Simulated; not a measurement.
Relaxing an invented CuSe structure

Computed with DFT PBE, scalar-relativistic, plane waves, PAW. Cutoff 420 eV, Gaussian smearing, Γ-centred meshes. Cell and atoms relax on a converged mesh. In metals the finer mesh still leaves noise of several meV/atom or more. The steps can't lower the symmetry of their start. Collinear spin, starting moments Cu 1.0 (×2) μB; they died out on the coarse mesh, so the last step has no spin.

The cell of CuSe is invented: close-packed anion layers stacked AB, with sites between them filled layer by layer (P6_3/mmc, No. 194) (elements of the layers in order: Se Se). Lengths were set from tabulated atomic sizes, so they are only a guess.

Space group P6_3/mmc (No. 194). a = 3.612 Å, b = 3.612 Å, c = 5.950 Å, α = 90.00°, β = 90.00°, γ = 120.00°
| atom | site | symmetry | x | y | z |
| --- | --- | --- | --- | --- | --- |
| Cu | 2a | -3m. | 0.0000 | 0.0000 | 0.0000 |
| Se | 2d | -6m2 | 0.3333 | 0.6667 | 0.7500 |

The zero of energy is the elements' standard structures at the same level; no fitted shifts are applied.

Question: Which structure results?

Answer: The symmetry stays P6_3/mmc (No. 194). The end has the nickel arsenide type. The volume per atom grows by 2.3 %, from 16.8 to 17.2 Å³. The shortest distance goes from 2.56 Å (Cu–Se) to 2.60 Å (Cu–Se). The ratio c/a of the conventional cell changes by a factor of 0.83. Conventional cell: a = 3.867 Å, c = 5.311 Å. Around Cu lie 6 Se at 2.60 Å and 2 Cu at 2.66 Å; around Se lie 6 Cu at 2.60 Å.

```yaml
crystal:
  lattice:
    - [3.86743, 0.00000, 0.00000]
    - [-1.93372, 3.34929, 0.00000]
    - [0.00000, 0.00000, 5.31077]
  atoms:
    - { symbol: Cu, position: [0.00000, 0.00000, 0.00000] }
    - { symbol: Cu, position: [0.00000, 0.00000, 0.50000] }
    - { symbol: Se, position: [0.33333, 0.66667, 0.75000] }
    - { symbol: Se, position: [0.66667, 0.33333, 0.25000] }
```

Question: Give its energy and gap.

Answer: The energy over the elements is −0.05 eV/atom and the gap on the 12×12×10 mesh of the 4-atom cell is 0 eV (a metal).

Whether it is stable depends on the other phases of the system, which aren't compared here.

The last run used Gaussian smearing of 0.10 eV. No Hubbard U is applied to the 3d shell of Cu. The reference form of Se is held partly by dispersion forces, which this level lacks. A structure relaxed within its symmetry needn't be a true minimum. In all, the 3 runs took 2.9 min on 1 thread of AMD EPYC 7R43 64-Core Processor (Zen 3), on a shared host.
